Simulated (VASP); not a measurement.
# TaC in VASP: single point with PBE

Aim: the single point of TaC with PBE.

Everything below comes from runs of VASP 6.6.1. Logs are shortened: lines on timing, memory, paths and dates and some standing lists are left out, and cuts for length are marked.

**1. The slab as given**

The cell holds a slab with vacuum, 8 atoms: a = 3.165 Å, b = 3.165 Å, c = 25.858 Å, α = 90.00°, β = 90.00°, γ = 90.00°.

The cell was built by a generator and needn't be a form met in nature.

**2. Single point, PBE**

INCAR

```
PREC = Accurate
ENCUT = 520
EDIFF = 1E-6
ISMEAR = 1
SIGMA = 0.1
LREAL = F
LASPH = T
NELM = 100
ALGO = Fast
ISIF = 2
LWAVE = F
LCHARG = T
LDIPOL = T
IDIPOL = 3
DIPOL = 0.5 0.5 0.360
GGA = PE
LELF = T
LVHAR = T
LVACPOTAV = T
NBANDS = 40
```

KPOINTS

```
regular mesh
0
Gamma
  16 16 1
```

POSCAR

```
TaC
1.0
    3.1646185137      0.0000000000      0.0000000000
    0.0000000000      3.1646185137      0.0000000000
    0.0000000000      0.0000000000     25.8578461265
Ta C
4 4
Direct
    0.0000000000      0.0000000000      0.2320378879
    0.5000000000      0.5000000000      0.3164455232
    0.0000000000      0.0000000000      0.4028829533
    0.5000000000      0.5000000000      0.4909162286
    0.5000000000      0.5000000000      0.2320378879
    0.0000000000      0.0000000000      0.3145144978
    0.5000000000      0.5000000000      0.4034780054
    0.0000000000      0.0000000000      0.4861306941
```

Potentials or basis: VASP PAW PBE potentials, release 64 (Ta_pv, C).

On the command line:

```
$ cat potpaw_PBE.64/Ta_pv/POTCAR potpaw_PBE.64/C/POTCAR > POTCAR
$ mpirun -np 1 vasp_std > vasp.out
```

OUTCAR:

```text
PREC = Accurate
   ENCUT = 520
   EDIFF = 1E-6
   ISMEAR = 1
   LREAL = F
   LASPH = T
   NELM = 100
   ISIF = 2
   GGA = PE

 ion  position               nearest neighbor table
   1  0.000  0.000  0.232-   6 2.13   5 2.24   5 2.24   5 2.24   5 2.24   2 3.13   2 3.13   2 3.13
                             2 3.13
   2  0.500  0.500  0.316-   5 2.18   6 2.24   6 2.24   6 2.24   6 2.24   7 2.25   1 3.13   1 3.13
                             1 3.13   1 3.13   3 3.16   3 3.16   3 3.16   3 3.16
   3  0.000  0.000  0.403-   8 2.15   7 2.24   7 2.24   7 2.24   7 2.24   6 2.29   2 3.16   2 3.16
                             2 3.16   2 3.16   4 3.19   4 3.19   4 3.19   4 3.19
   4  0.500  0.500  0.491-   8 2.24   8 2.24   8 2.24   8 2.24   7 2.26   3 3.19   3 3.19   3 3.19
                             3 3.19
   5  0.500  0.500  0.232-   2 2.18   1 2.24   1 2.24   1 2.24   1 2.24
   6  0.000  0.000  0.315-   1 2.13   2 2.24   2 2.24   2 2.24   2 2.24   3 2.29
   7  0.500  0.500  0.403-   3 2.24   3 2.24   3 2.24   3 2.24   2 2.25   4 2.26
   8  0.000  0.000  0.486-   3 2.15   4 2.24   4 2.24   4 2.24   4 2.24

  LATTYP: Found a simple tetragonal cell.
 ALAT       =     3.1646185137
 C/A-ratio  =     8.1709204489

  Lattice vectors:

 A1 = (   3.1646185137,   0.0000000000,   0.0000000000)
 A2 = (   0.0000000000,   3.1646185137,   0.0000000000)
 A3 = (   0.0000000000,   0.0000000000,  25.8578461265)

Analysis of symmetry for initial positions (statically):
=====================================================================
 Subroutine PRICEL returns:
 Original cell was already a primitive cell.

 Routine SETGRP: Setting up the symmetry group for a
 simple tetragonal supercell.

 Subroutine GETGRP returns: Found  8 space group operations
 (whereof  8 operations were pure point group operations)
 out of a pool of 16 trial point group operations.

The static configuration has the point symmetry C_4v.

Analysis of symmetry for dynamics (positions and initial velocities):
=====================================================================
 Subroutine PRICEL returns:
 Original cell was already a primitive cell.

 Routine SETGRP: Setting up the symmetry group for a
 simple tetragonal supercell.

 Subroutine GETGRP returns: Found  8 space group operations
 (whereof  8 operations were pure point group operations)
 out of a pool of 16 trial point group operations.

The dynamic configuration has the point symmetry C_4v.

 Subroutine INISYM returns: Found  8 space group operations
 (whereof  8 operations are pure point group operations),
 and found     1 'primitive' translations

----------------------------------------------------------------------------------------

                                     Primitive cell

  volume of cell :     258.9614

  direct lattice vectors                    reciprocal lattice vectors
     3.164618514  0.000000000  0.000000000     0.315993854  0.000000000  0.000000000
     0.000000000  3.164618514  0.000000000     0.000000000  0.315993854  0.000000000
     0.000000000  0.000000000 25.857846127     0.000000000  0.000000000  0.038672981

  length of vectors
     3.164618514  3.164618514 25.857846127     0.315993854  0.315993854  0.038672981

  position of ions in fractional coordinates (direct lattice)
     0.000000000  0.000000000  0.232037888
     0.500000000  0.500000000  0.316445523
     0.000000000  0.000000000  0.402882953
     0.500000000  0.500000000  0.490916229
     0.500000000  0.500000000  0.232037888
     0.000000000  0.000000000  0.314514498
     0.500000000  0.500000000  0.403478005
     0.000000000  0.000000000  0.486130694

  ion indices of the primitive-cell ions
   primitive index   ion index
                 1           1
                 2           2
                 3           3
                 4           4
                 5           5
                 6           6
                 7           7
                 8           8

----------------------------------------------------------------------------------------

 KPOINTS: regular mesh

Automatic generation of k-mesh.
 Grid dimensions read from file:
 generate k-points for:   16   16    1

 Generating k-lattice:

  Cartesian coordinates                     Fractional coordinates (reciprocal lattice)
     0.019749616  0.000000000  0.000000000     0.062500000  0.000000000  0.000000000
     0.000000000  0.019749616  0.000000000     0.000000000  0.062500000  0.000000000
     0.000000000  0.000000000  0.038672981     0.000000000  0.000000000  1.000000000

  Length of vectors
     0.019749616  0.019749616  0.038672981

  Shift w.r.t. Gamma in fractional coordinates (k-lattice)
     0.000000000  0.000000000  0.000000000

 Subroutine IBZKPT returns following result:
 ===========================================

 Found     45 irreducible k-points:

 Following reciprocal coordinates:
            Coordinates               Weight
  0.000000  0.000000  0.000000      1.000000
  0.062500  0.000000  0.000000      4.000000
  0.125000  0.000000  0.000000      4.000000
  0.187500  0.000000  0.000000      4.000000
  0.250000  0.000000  0.000000      4.000000
  0.312500  0.000000  0.000000      4.000000
[... 16 lines left out ...]
  0.437500  0.125000  0.000000      8.000000
  0.500000  0.125000  0.000000      4.000000
 [... further k-points ...]
   k-points           NKPTS =     45   k-points in BZ     NKDIM =     45   number of bands    NBANDS=     40
   number of dos      NEDOS =    301   number of ions     NIONS =      8
   total plane-waves  NPLWV = 110592
   dimension x,y,z NGX =    24 NGY =   24 NGZ =  192
   dimension x,y,z NGXF=    48 NGYF=   48 NGZF=  384
   ions per type =               4   4
   NGX,Y,Z   is equivalent  to a cutoff of  12.61, 12.61, 12.34 a.u.
   NGXF,Y,Z  is equivalent  to a cutoff of  25.22, 25.22, 24.69 a.u.
 SYSTEM =  unknown system
   PREC   = accura    normal or accurate (medium, high low for compatibility)
   ISTART =      0    job   : 0-new  1-cont  2-samecut
   ICHARG =      2    charge: 1-file 2-atom 10-const
   ISPIN  =      1    spin polarized calculation?
   LNONCOLLINEAR =      F non collinear calculations
   LSORBIT =      F    spin-orbit coupling
   LASPH  =      T    aspherical Exc in radial PAW
   ENCUT  =  520.0 eV  38.22 Ry    6.18 a.u.   5.88  5.88 48.08*2*pi/ulx,y,z
   NELM   =    100;   NELMIN=  2; NELMDL= -5     # of ELM steps
   EDIFF  = 0.1E-05   stopping-criterion for ELM
   LREAL  =      F    real-space projection
   EDIFFG = 0.1E-04   stopping-criterion for IOM
   NSW    =      0    number of steps for IOM
   IBRION =     -1    ionic relax: 0-MD 1-quasi-New 2-CG
   NFREE  =      0    steps in history (QN), initial steepest desc. (CG)
   ISIF   =      2    stress and relaxation
   ISYM   =      2    0-nonsym 1-usesym 2-fastsym
   POTIM  = 0.5000    time-step for ionic-motion
   TEBEG  =    0.0;   TEEND  =   0.0 temperature during run
   PSTRESS=    0.0 pullay stress
   NELECT =      60.0000    total number of electrons
   NUPDOWN=      -1.0000    fix difference up-down
   EMIN   =  10.00;   EMAX   =-10.00  energy-range for DOS
   EFERMI =   0.00;   METHOD = LEGACY
   ISMEAR =     1;   SIGMA  =   0.10  broadening in eV -4-tet -1-fermi 0-gaus
   EFERMI_NEDOS =   21; number of points for ismear=-14 and -15
   IALGO  =     68    algorithm
   IMIX   =      4    mixing-type and parameters
     AMIX     =   0.40;   BMIX     =  1.00
     AMIX_MAG =   1.60;   BMIX_MAG =  1.00
  volume/ion in A,a.u.               =      32.37       218.44
  Fermi-wavevector in a.u.,A,eV,Ry     =   1.005496  1.900111 13.755784  1.011022
  Thomas-Fermi vector in A             =   2.138179
   LORBIT       =      0    0 simple, 1 ext, 2 COOP (PROOUT), +10 PAW based schemes
   GGA     = PE    functional components
   LHFCALC =     F    Hartree Fock is set to
   AEXX    =    0.0000 exact exchange contribution
   IVDW    =     0    specifies the selected vdW correction
   LEPSILON=     F    determine dielectric tensor
   LRPA    =     F    only Hartree local field effects (RPA)
 non-spin polarized calculation
 RMM-DIIS sequential band-by-band and
 Methfessel and Paxton  Order N= 1 SIGMA  =   0.10
  energy-cutoff  :      520.00
  volume of cell :      258.96
 maximum number of plane-waves:      7056
 NGX is ok and might be reduce to    24
   NGX = 11   NGY = 11   NGZ = 97

 dipolmoment           0.000000      0.000000     -0.020005 electrons x Angstroem

 number of electron      59.9999991 magnetization

 dipolmoment           0.000000      0.000000      0.003597 electrons x Angstroem

 Free energy of the ion-electron system (eV)
  ---------------------------------------------------
  ext. energy  EPLUGINS =         0.00000000
  ---------------------------------------------------
  free energy    TOTEN  =       -86.14124283 eV

  energy without entropy =      -86.13696897  energy(sigma->0) =      -86.13981821

 E-fermi :   0.6370     XC(G=0):  -5.3568

 val. band max:        0.6358429344   @ k =   0.5000   0.3750   0.0000
 cond. band min:       0.6404128102   @ k =   0.5000   0.1250   0.0000
 fundamental gap:      0.0045698758
 Fermi energy:         0.6370130285

 k-point     1 :       0.0000    0.0000    0.0000
  band No.  band energies     occupation
      1     -35.0652      2.00000
      2     -34.9714      2.00000
      3     -34.7571      2.00000
      4     -34.6581      2.00000
      5     -34.6581      2.00000
      6     -34.5794      2.00000
[... 32 lines left out ...]
     39       2.5654     -0.00000
     40       2.5733     -0.00000

 k-point     2 :       0.0625    0.0000    0.0000
  band No.  band energies     occupation
      1     -35.0610      2.00000
      2     -34.9722      2.00000
      3     -34.7687      2.00000
      4     -34.6670      2.00000
      5     -34.6546      2.00000
      6     -34.5822      2.00000
[... 32 lines left out ...]
     39       2.5342     -0.00000
     40       2.6178     -0.00000

 k-point     3 :       0.1250    0.0000    0.0000
  band No.  band energies     occupation
      1     -35.0491      2.00000
      2     -34.9756      2.00000
      3     -34.8026      2.00000
      4     -34.6917      2.00000
      5     -34.6443      2.00000
      6     -34.6057      2.00000
[... 32 lines left out ...]
     39       3.0000      0.00000
     40       3.6312      0.00000

 k-point     4 :       0.1875    0.0000    0.0000
  band No.  band energies     occupation
      1     -35.0337      2.00000
      2     -34.9828      2.00000
      3     -34.8550      2.00000
      4     -34.7262      2.00000
      5     -34.6678      2.00000
      6     -34.6283      2.00000
[... 32 lines left out ...]
     39       3.2120      0.00000
     40       3.7374      0.00000
[... 772 lines left out ...]
     39       3.5477      0.00000
     40       3.8067      0.00000

 k-point    23 :       0.4375    0.1250    0.0000
  band No.  band energies     occupation
      1     -35.0788      2.00000
      2     -35.0602      2.00000
      3     -34.9402      2.00000
      4     -34.9110      2.00000
      5     -34.8096      2.00000
      6     -34.7483      2.00000
[... 32 lines left out ...]
     39       3.9567      0.00000
     40       4.0403      0.00000

 k-point    24 :       0.5000    0.1250    0.0000
  band No.  band energies     occupation
      1     -35.0827      2.00000
      2     -35.0770      2.00000
      3     -34.9413      2.00000
      4     -34.9232      2.00000
      5     -34.8149      2.00000
      6     -34.7487      2.00000
[... 32 lines left out ...]
     39       4.1273      0.00000
     40       4.4773      0.00000

 [... further k-points ...]

------------------------ aborting loop because EDIFF is reached ----------------------------------------

  FORCE on cell =-STRESS in cart. coord.  units (eV):
  Direction    XX          YY          ZZ          XY          YZ          ZX
  --------------------------------------------------------------------------------------
  -------------------------------------------------------------------------------------
  Total       -5.1947885     -5.1947885     -2.0993342      0.0000000      0.0000000      0.0000000
  in kB      -32.1398153    -32.1398153    -12.9884429      0.0000000      0.0000000      0.0000000
  external PRESSURE =     -25.7560245 kB  Pullay stress =       0.0000000 kB

 VOLUME and BASIS-vectors are now :
 -----------------------------------------------------------------------------
  energy-cutoff  :      520.00
  volume of cell :      258.96
      direct lattice vectors                 reciprocal lattice vectors
     3.164618514  0.000000000  0.000000000     0.315993854  0.000000000  0.000000000
     0.000000000  3.164618514  0.000000000     0.000000000  0.315993854  0.000000000
     0.000000000  0.000000000 25.857846127     0.000000000  0.000000000  0.038672981

 POSITION                                       TOTAL-FORCE (eV/Angst)
 -----------------------------------------------------------------------------------
      0.00000      0.00000      6.00000        -0.000000     -0.000000      1.479885
      1.58231      1.58231      8.18260        -0.000000     -0.000000      0.481865
      0.00000      0.00000     10.41769        -0.000000     -0.000000     -0.566746
      1.58231      1.58231     12.69404        -0.000000      0.000000     -3.025572
      1.58231      1.58231      6.00000        -0.000000      0.000000     -1.573304
      0.00000      0.00000      8.13267        -0.000000     -0.000000     -0.199132
      1.58231      1.58231     10.43307        -0.000000     -0.000000      1.070862
      0.00000      0.00000     12.57029         0.000000     -0.000000      2.332142
 -----------------------------------------------------------------------------------
    total drift:                                0.000000     -0.000000     -0.000102

  FREE ENERGIE OF THE ION-ELECTRON SYSTEM (eV)
  ---------------------------------------------------
  free  energy   TOTEN  =       -86.1412428314 eV

  energy  without entropy=      -86.1369689703  energy(sigma->0) =      -86.13981821

 vacuum level on the upper side and lower side of the slab         4.110         4.045
```

Run time: 8.8 min. Hardware: 1 thread of Intel Xeon 6975P-C (Granite Rapids), shared host; peak memory 0.56 GiB.

What came out:

* Free energy: -86.1412 eV
* Largest force: 3.026 eV/Å
* Band gap on the k mesh: none (metal or under the smearing width)
* Work function of the upper face: 3.47 eV
* Work function of the lower face: 3.41 eV

Forces on the atoms (eV/Å):
```
Ta   0.000  0.000  1.480
Ta   0.000  0.000  0.482
Ta   0.000  0.000 -0.567
Ta   0.000  0.000 -3.026
C    0.000  0.000 -1.573
C    0.000  0.000 -0.199
C    0.000  0.000  1.071
C    0.000  0.000  2.332
```

Spin-orbit coupling is left out, which matters for the levels of Ta.
